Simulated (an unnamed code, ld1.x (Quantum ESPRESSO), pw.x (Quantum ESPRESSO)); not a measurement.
**Equation-of-state test of one TM potential (Mg (Z = 12))**

```json
{
  "Element": "Mg (Z = 12)",
  "Generator": "ld1.x (Quantum ESPRESSO) 7.5",
  "Type": "norm-conserving Troullier–Martins (Kleinman–Bylander form)",
  "Functional": "PBEsol",
  "Relativity": "scalar-relativistic",
  "Frozen core": "[Ne]",
  "Valence charge": "2",
  "Reference configuration": "3s2 3p0",
  "Partial waves": "3p (bound, empty): rc 2.85 bohr; 3d channel at 0.2 Ry: rc 2.80 bohr; 3s (bound): rc 2.85 bohr",
  "Local potential": "the s channel",
  "Core correction": "Bessel-smoothed model core inside 1.60 bohr"
}
```

Atomic tests: cutoffs needed: 6 Ry and 15 Ry (the cutoffs (Ry, on a coarse ladder) from which the occupation-weighted sum of valence levels, in a spherical-Bessel basis at the reference potential, stays within 10 and 1 mRy of its value at 400 Ry); ghost test: no extra level below or beside the all-electron valence levels (p, d, s, f tested) (spherical-Bessel basis up to 400 Ry, 20 bohr box); largest excitation error: -24 meV (all-electron minus pseudo) for 3s0 3p2, out of 5 test configurations.

Crystal test: fcc Mg in pw.x 7.5, no spin, 13³ k-points, Fermi–Dirac smearing 0.01 Ry, cutoffs 50/200 Ry. The reference is all-electron LAPW (unnamed code) with the same functional, mesh and smearing; V0 and B0 come from Birch–Murnaghan fits to the pressures at five volumes. Errors are pseudo minus all-electron; Δ is the rms difference of the E(V) curves that follow from these fits, minima aligned, over ±6 % about the mean V0. Mesh and smearing are coarse, so the numbers serve the comparison and aren't converged zero-temperature values; the lattice is a test structure that the element need not adopt.

| V (Å³/atom) | P all-electron (GPa) | P pseudo (GPa) |
| --- | --- | --- |
| 21.593 | 2.02 | 0.72 |
| 22.161 | 0.93 | -0.28 |
| 22.729 | -0.03 | -1.17 |
| 23.297 | -0.89 | -1.94 |
| 23.865 | -1.64 | -2.63 |

All-electron: a0 = 4.495 Å (V0 = 22.71 Å³/atom), B0 = 36.4 GPa.

Pseudopotential: mean pressure error (GPa): -1.14; a0 (Å): 4.448; a0 error (%): -1.06; B0 error (%): +4.2; Δ (meV/atom): 5.8. This is a poor potential for the solid.

At the middle volume, how do free energy and pressure move when the wave cutoff is lowered (ecutrho kept at four times it)?

```csv
cutoff (Ry),shift of F (meV/atom),shift of P (GPa)
22,+0.8,-0.01
30,+0.3,-0.01
40,+0.0,-0.00
```

The run at the middle volume (84 k-points, 6 iterations) took about 5.7 s on one core of a shared host (Neoverse-V2, 96 threads, 742 GiB, load 19).
